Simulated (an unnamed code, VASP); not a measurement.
**AlAs: VASP beside the unnamed code**

One calculation is typed for both programs; each brings its own data sets. How far apart do they land? The cell is taken from a series of runs on this material, whose earlier steps may have relaxed, scaled, displaced or heated it; both programs get it as it stands.

Calculated with the unnamed code; plane waves, with VASP 6.6.1 beside it; PBEsol.

## 1. The structure

The cell holds 30 atoms: 15 As and 15 Al. Cell: a = 4.003 Å, b = 5.661 Å, c = 42.321 Å, α = 90.0°, β = 90.0°, γ = 90.0°. It derives from AlAs. As first built, before any earlier steps moved the atoms or strained the cell (in the runner's words): stoichiometric True; symmetric True; series ['110 AlAs', 15, 'atomic planes']. Vacuum lies along c.

## 2. VASP: single point, PBEsol

A single point takes one fixed geometry, so differences don't come from the geometry; what else differs is listed under the comparison.

Lines of VASP's logs that name or quote its potential files are left out.

The input, INCAR:

```
SYSTEM = AlAs
PREC = Accurate
ENCUT = 400
EDIFF = 1E-06
NELM = 120
ISMEAR = -1
SIGMA = 0.02
LREAL = .FALSE.
ALGO = Normal
GGA = PS
NBANDS = 84
LORBIT = 11
LWAVE = .FALSE.
LCHARG = .FALSE.
ISIF = 2
LASPH = .TRUE.
GGA_COMPAT = .FALSE.
EFERMI = MIDGAP
KPAR = 4
```

The input, POSCAR:

```
AlAs
1.0
    4.0029314883      0.0000000000      0.0000000000
    0.0000000000      5.6610000000      0.0000000000
    0.0000000000      0.0000000000     42.3205204181
As Al
15 15
Direct
    0.5000000000      0.2802566210      0.8374718930
    0.0000000000      0.7453759637      0.7839228515
    0.5000000000      0.2525469737      0.7378018037
    0.0000000000      0.7493646832      0.6892032857
    0.5000000000      0.2508911727      0.6421892722
    0.0000000000      0.7500000000      0.5945860650
    0.5000000000      0.2500000000      0.5472930320
    0.0000000000      0.7500000000      0.5000000000
    0.5000000000      0.2500000000      0.4527069680
    0.0000000000      0.7500000000      0.4054139350
    0.5000000000      0.2508911727      0.3578107278
    0.0000000000      0.7493646832      0.3107967143
    0.5000000000      0.2525469737      0.2621981963
    0.0000000000      0.7453759637      0.2160771485
    0.5000000000      0.2802566210      0.1625281070
    0.0000000000      0.0767659270      0.8201122839
    0.5000000000      0.4937644719      0.7868399083
    0.0000000000      0.9992357145      0.7364137519
    0.5000000000      0.4986388221      0.6899356626
    0.0000000000      0.0003043527      0.6419367111
    0.5000000000      0.5000000000      0.5945860650
    0.0000000000      0.0000000000      0.5472930320
    0.5000000000      0.5000000000      0.5000000000
    0.0000000000      0.0000000000      0.4527069680
    0.5000000000      0.5000000000      0.4054139350
    0.0000000000      0.0003043527      0.3580632889
    0.5000000000      0.4986388221      0.3100643374
    0.0000000000      0.9992357145      0.2635862481
    0.5000000000      0.4937644719      0.2131600917
    0.0000000000      0.0767659270      0.1798877161
```

The input, KPOINTS:

```
Automatic mesh
0
Gamma
8 6 1
0 0 0
```

PAW data sets: As and Al (PBE family, release 64).

Launch:

```console
$ mpirun -np 4 vasp_std
```

Numbers of over 12 decimals in the logs are rounded to 6 here.

Output:

```text
[banner, memory and clock lines left out]
running    4 mpi-ranks, on    1 nodes
 distrk:  each k-point on    1 cores,    4 groups
 distr:  one band on    1 cores,    1 groups

 POSCAR found type information on POSCAR AsAl
 POSCAR found :  2 types and      30 ions
|                                                                             |
|               ----> ADVICE to this user running VASP <----                  |
|                                                                             |
|     You have a (more or less) 'large supercell' and for larger cells it     |
|     might be more efficient to use real-space projection operators.         |
|     Therefore, try LREAL= Auto in the INCAR file.                           |
|     Mind: For very accurate calculation, you might also keep the            |
|     reciprocal projection scheme (i.e. LREAL=.FALSE.).                      |
|                                                                             |

|                                                                             |
|               ----> ADVICE to this user running VASP <----                  |
|                                                                             |
|     You enforced a specific xc type in the INCAR file but a different       |
|     [... a line on the potential file left out ...]
|     I HOPE YOU KNOW WHAT YOU ARE DOING!                                     |
|                                                                             |

 LDA part: xc-table for (Slater+PW92), standard interpolation
 POSCAR, INCAR and KPOINTS ok, starting setup
 FFT: planning ... GRIDC
 FFT: planning ... GRID_SOFT
 FFT: planning ... GRID
 WAVECAR not read
 entering main loop
       N       E                     dE             d eps       ncg     rms          rms(c)
DAV:   1     0.440982107095E+03    0.44098E+03   -0.36346E+04  3384   0.906E+02
DAV:   2    -0.957432915951E+02   -0.53673E+03   -0.51177E+03  4336   0.166E+02
DAV:   3    -0.150551218118E+03   -0.54808E+02   -0.54146E+02  4120   0.537E+01
DAV:   4    -0.153057268562E+03   -0.25061E+01   -0.24982E+01  4416   0.126E+01
DAV:   5    -0.153153402672E+03   -0.96134E-01   -0.96071E-01  4608   0.245E+00    0.128E+01
DAV:   6    -0.149512104706E+03    0.36413E+01   -0.51892E+00  3904   0.433E+00    0.721E+00
DAV:   7    -0.148700770069E+03    0.81133E+00   -0.29963E+00  4096   0.336E+00    0.214E+00
DAV:   8    -0.148668967238E+03    0.31803E-01   -0.18858E-01  3960   0.116E+00    0.472E-01
DAV:   9    -0.148672470547E+03   -0.35033E-02   -0.32637E-02  4040   0.434E-01    0.236E-01
DAV:  10    -0.148673557982E+03   -0.10874E-02   -0.25265E-03  4184   0.125E-01    0.156E-01
DAV:  11    -0.148674652337E+03   -0.10944E-02   -0.86852E-04  3752   0.678E-02    0.591E-02
DAV:  12    -0.148675087569E+03   -0.43523E-03   -0.40556E-04  3936   0.448E-02    0.249E-02
DAV:  13    -0.148675291412E+03   -0.20384E-03   -0.14652E-04  3880   0.272E-02    0.146E-02
DAV:  14    -0.148675384555E+03   -0.93143E-04   -0.14157E-04  3704   0.222E-02    0.954E-03
DAV:  15    -0.148675440085E+03   -0.55531E-04   -0.65958E-06  4048   0.702E-03    0.685E-03
DAV:  16    -0.148675579802E+03   -0.13972E-03   -0.21618E-05  3800   0.946E-03    0.338E-03
DAV:  17    -0.148675611200E+03   -0.31398E-04   -0.37718E-06  3464   0.411E-03    0.372E-03
DAV:  18    -0.148675650251E+03   -0.39051E-04   -0.13408E-06  2976   0.236E-03    0.267E-03
DAV:  19    -0.148675715277E+03   -0.65025E-04   -0.36644E-06  3264   0.376E-03    0.227E-03
DAV:  20    -0.148675731853E+03   -0.16576E-04   -0.54490E-07  2808   0.208E-03    0.133E-03
DAV:  21    -0.148675751441E+03   -0.19589E-04   -0.93578E-07  2720   0.188E-03    0.730E-04
DAV:  22    -0.148675760792E+03   -0.93512E-05   -0.29775E-07  2776   0.110E-03    0.324E-04
DAV:  23    -0.148675763344E+03   -0.25515E-05   -0.78661E-08  2408   0.490E-04    0.291E-04
DAV:  24    -0.148675764217E+03   -0.87325E-06   -0.31602E-08  2352   0.431E-04
   1 F= -.14867576E+03 E0= -.14867576E+03  d E =-.187697E-10
```

OUTCAR, selected parts (step 2):

```text
ion  position               nearest neighbor table
   1  0.500  0.280  0.837-  16 2.42  16 2.42  17 2.46
   2  0.000  0.745  0.784-  16 2.42  17 2.46  17 2.46  18 2.47
   3  0.500  0.253  0.738-  19 2.46  18 2.46  18 2.46  17 2.48
   4  0.000  0.749  0.689-  18 2.45  20 2.45  19 2.45  19 2.45
   5  0.500  0.251  0.642-  20 2.45  20 2.45  21 2.46  19 2.46
   6  0.000  0.750  0.595-  21 2.45  21 2.45  22 2.45  20 2.45
   7  0.500  0.250  0.547-  23 2.45  22 2.45  22 2.45  21 2.45
   8  0.000  0.750  0.500-  22 2.45  24 2.45  23 2.45  23 2.45
   9  0.500  0.250  0.453-  23 2.45  24 2.45  24 2.45  25 2.45
  10  0.000  0.750  0.405-  25 2.45  25 2.45  24 2.45  26 2.45
  11  0.500  0.251  0.358-  26 2.45  26 2.45  25 2.46  27 2.46
  12  0.000  0.749  0.311-  28 2.45  26 2.45  27 2.45  27 2.45
  13  0.500  0.253  0.262-  27 2.46  28 2.46  28 2.46  29 2.48
  14  0.000  0.745  0.216-  30 2.42  29 2.46  29 2.46  28 2.47
  15  0.500  0.280  0.163-  30 2.42  30 2.42  29 2.46
  16  0.000  0.077  0.820-   2 2.42   1 2.42   1 2.42
  17  0.500  0.494  0.787-   2 2.46   2 2.46   1 2.46   3 2.48
  18  0.000  0.999  0.736-   4 2.45   3 2.46   3 2.46   2 2.47
  19  0.500  0.499  0.690-   4 2.45   4 2.45   3 2.46   5 2.46
  20  0.000  0.000  0.642-   5 2.45   5 2.45   4 2.45   6 2.45
  21  0.500  0.500  0.595-   6 2.45   6 2.45   7 2.45   5 2.46
  22  0.000  0.000  0.547-   8 2.45   7 2.45   7 2.45   6 2.45
  23  0.500  0.500  0.500-   7 2.45   9 2.45   8 2.45   8 2.45
  24  0.000  0.000  0.453-   8 2.45   9 2.45   9 2.45  10 2.45
  25  0.500  0.500  0.405-  10 2.45  10 2.45   9 2.45  11 2.46
  26  0.000  0.000  0.358-  11 2.45  11 2.45  12 2.45  10 2.45
  27  0.500  0.499  0.310-  12 2.45  12 2.45  13 2.46  11 2.46
  28  0.000  0.999  0.264-  12 2.45  13 2.46  13 2.46  14 2.47
  29  0.500  0.494  0.213-  14 2.46  14 2.46  15 2.46  13 2.48
  30  0.000  0.077  0.180-  14 2.42  15 2.42  15 2.42

  LATTYP: Found a simple orthorhombic cell.
 ALAT       =     4.0029314883
 B/A-ratio  =     1.4142135624
 C/A-ratio  =    10.5723819011

 Subroutine GETGRP returns: Found  4 space group operations
 (whereof  4 operations were pure point group operations)

The static configuration has the point symmetry C_2v.

 Found     20 irreducible k-points:

   k-points           NKPTS =     20   k-points in BZ     NKDIM =     20   number of bands    NBANDS=     84

   dimension x,y,z NGX =    28 NGY =   40 NGZ =  280
   dimension x,y,z NGXF=    56 NGYF=   80 NGZF=  560

   ENCUT  =  400.0 eV  29.40 Ry    5.42 a.u.   6.53  9.23 69.01*2*pi/ulx,y,z

   NELECT =     120.0000    total number of electrons

 k-points in reciprocal lattice and weights: Automatic mesh
   0.00000000  0.00000000  0.00000000       0.021
   0.12500000  0.00000000  0.00000000       0.042
   0.25000000  0.00000000  0.00000000       0.042
   0.37500000  0.00000000  0.00000000       0.042
   0.50000000  0.00000000  0.00000000       0.021
   0.00000000  0.16666667  0.00000000       0.042
   0.12500000  0.16666667  0.00000000       0.083
   0.25000000  0.16666667  0.00000000       0.083
   0.37500000  0.16666667  0.00000000       0.083
[...]
0.37500000  0.50000000  0.00000000       0.042
   0.50000000  0.50000000  0.00000000       0.021

 average (electrostatic) potential at core
       1 -51.7750       2 -52.1309       3 -52.0598       4 -52.0780       5 -52.0692
       6 -52.0745       7 -52.0814       8 -52.0785       9 -52.0814      10 -52.0745
      11 -52.0692      12 -52.0780      13 -52.0598      14 -52.1309      15 -51.7750
      16 -78.8571      17 -78.5800      18 -78.6085      19 -78.5958      20 -78.5945
      21 -78.6029      22 -78.5998      23 -78.6034      24 -78.5998      25 -78.6029
      26 -78.5945      27 -78.5958      28 -78.6085      29 -78.5800      30 -78.8571

 E-fermi :   1.5943

 k-point     1 :       0.0000    0.0000    0.0000
  band No.  band energies     occupation
    ...
     56       1.0102      2.00000
     57       1.0862      2.00000
     58       1.0913      2.00000
     59       1.1475      2.00000
     60       1.1561      2.00000
     61       2.5370      0.00000
     62       2.7023      0.00000
     63       2.8831      0.00000
     64       3.0989      0.00000
     65       3.1163      0.00000
    ...

 k-point     2 :       0.1250    0.0000    0.0000
  band No.  band energies     occupation
    ...
     56       0.5541      2.00000
     57       0.7239      2.00000
     58       0.7336      2.00000
     59       0.8434      2.00000
     60       0.9882      2.00000
     61       2.9232      0.00000
     62       3.1937      0.00000
     63       3.5689      0.00000
     64       3.7309      0.00000
     65       3.8334      0.00000
    ...

 k-point     3 :       0.2500    0.0000    0.0000
  band No.  band energies     occupation
    ...
     56       0.1045      2.00000
     57       0.2435      2.00000
     58       0.4063      2.00000
     59       0.6464      2.00000
     60       0.8764      2.00000
     61       3.0668      0.00000
     62       3.1096      0.00000
     63       3.5131      0.00000
     64       3.5561      0.00000
     65       3.6880      0.00000
    ...

  Total        0.3485330      1.3109985      1.6573829      0.0000000      0.0000000      0.0000000
  in kB        0.5822804      2.1902337      2.7689245      0.0000000      0.0000000      0.0000000
  external PRESSURE =       1.8471462 kB  Pullay stress =       0.0000000 kB

  energy-cutoff  :      400.00
  volume of cell :      959.01
      direct lattice vectors                 reciprocal lattice vectors
     4.002931488  0.000000000  0.000000000     0.249816916  0.000000000  0.000000000
     0.000000000  5.661000000  0.000000000     0.000000000  0.176647235  0.000000000
     0.000000000  0.000000000 42.320520418     0.000000000  0.000000000  0.023629199

 POSITION                                       TOTAL-FORCE (eV/Angst)
 -----------------------------------------------------------------------------------
      2.00147      1.58653     35.44225        -0.000000      0.017061      0.048253
      0.00000      4.21957     33.17602         0.000000     -0.005885      0.001088
      2.00147      1.42967     31.22416        -0.000000      0.004513     -0.002293
      0.00000      4.24215     29.16744        -0.000000     -0.000290     -0.004019
      2.00147      1.42029     27.17778        -0.000000      0.003645     -0.000540
      0.00000      4.24575     25.16319        -0.000000      0.012068      0.012373
      2.00147      1.41525     23.16173        -0.000000     -0.005173      0.005386
      0.00000      4.24575     21.16026        -0.000000     -0.000068      0.000000
      2.00147      1.41525     19.15879        -0.000000     -0.005173     -0.005386
      0.00000      4.24575     17.15733        -0.000000      0.012068     -0.012373
      2.00147      1.42029     15.14274        -0.000000      0.003645      0.000540
      0.00000      4.24215     13.15308        -0.000000     -0.000290      0.004019
      2.00147      1.42967     11.09636         0.000000      0.004513      0.002293
      0.00000      4.21957      9.14450         0.000000     -0.005885     -0.001088
      2.00147      1.58653      6.87827        -0.000000      0.017061     -0.048253
      0.00000      0.43457     34.70758        -0.000000     -0.008620     -0.004338
      2.00147      2.79520     33.29947        -0.000000     -0.003959     -0.002164
      0.00000      5.65667     31.16541         0.000000      0.003013      0.004545
      2.00147      2.82279     29.19844        -0.000000     -0.005447      0.001344
      0.00000      0.00172     27.16710         0.000000      0.000062      0.000791
      2.00147      2.83050     25.16319         0.000000     -0.010845      0.051226
      0.00000      0.00000     23.16173        -0.000000     -0.003774      0.003654
      2.00147      2.83050     21.16026        -0.000000      0.007332      0.000000
      0.00000      0.00000     19.15879        -0.000000     -0.003774     -0.003654
      2.00147      2.83050     17.15733         0.000000     -0.010845     -0.051226
      0.00000      0.00172     15.15342         0.000000      0.000062     -0.000791
      2.00147      2.82279     13.12208        -0.000000     -0.005447     -0.001344
      0.00000      5.65667     11.15511         0.000000      0.003013     -0.004545
      2.00147      2.79520      9.02105        -0.000000     -0.003959      0.002164
      0.00000      0.43457      7.61294        -0.000000     -0.008620      0.004338
 -----------------------------------------------------------------------------------
    total drift:                               -0.000000      0.000457     -0.000001

  FREE ENERGIE OF THE ION-ELECTRON SYSTEM (eV)
  ---------------------------------------------------
  free  energy   TOTEN  =      -148.6757642172 eV

  energy  without entropy=     -148.6757642172  energy(sigma->0) =     -148.67576422

 total charge
# of ion       s       p       d       tot
------------------------------------------
    1        1.247   1.559   0.024   2.830
    2        1.202   1.672   0.025   2.898
    3        1.200   1.666   0.024   2.890
    4        1.198   1.680   0.025   2.902
    5        1.198   1.678   0.024   2.899
    6        1.197   1.682   0.024   2.903
    7        1.197   1.682   0.024   2.904
    8        1.197   1.682   0.024   2.904
    9        1.197   1.682   0.024   2.904
   10        1.197   1.682   0.024   2.903
   11        1.198   1.678   0.024   2.899
   12        1.198   1.680   0.025   2.902
   13        1.200   1.666   0.024   2.890
   14        1.202   1.672   0.025   2.898
   15        1.247   1.559   0.024   2.830
   16        0.439   0.327   0.000   0.766
   17        0.400   0.363   0.000   0.763
   18        0.403   0.366   0.000   0.768
   19        0.403   0.366   0.000   0.769
   20        0.403   0.368   0.000   0.771
   21        0.403   0.368   0.000   0.771
   22        0.403   0.369   0.000   0.772
   23        0.403   0.369   0.000   0.772
   24        0.403   0.369   0.000   0.772
   25        0.403   0.368   0.000   0.771
   26        0.403   0.368   0.000   0.771
   27        0.403   0.366   0.000   0.769
   28        0.403   0.366   0.000   0.768
   29        0.400   0.363   0.000   0.763
   30        0.439   0.327   0.000   0.766
--------------------------------------------------
tot         24.184  30.339   0.368  54.890

[... 3 further parts left out ...]
```

[end of part 1 of 2]

[Lines on the potential files, build, host, timing and source positions are cut from VASP's logs without a mark.]

[Logs are printed without paths, hosts, clocks, repeated set-up lines and the standing remarks that a program may print on its own settings, such as how far it seeks lower states.]

[Hosts, paths, dates, database ids (printed as entryN), source tags and the programs' standing remarks are cut or masked in the printed files.]

[VASP runs that did not converge can be left out without a line of their own.]
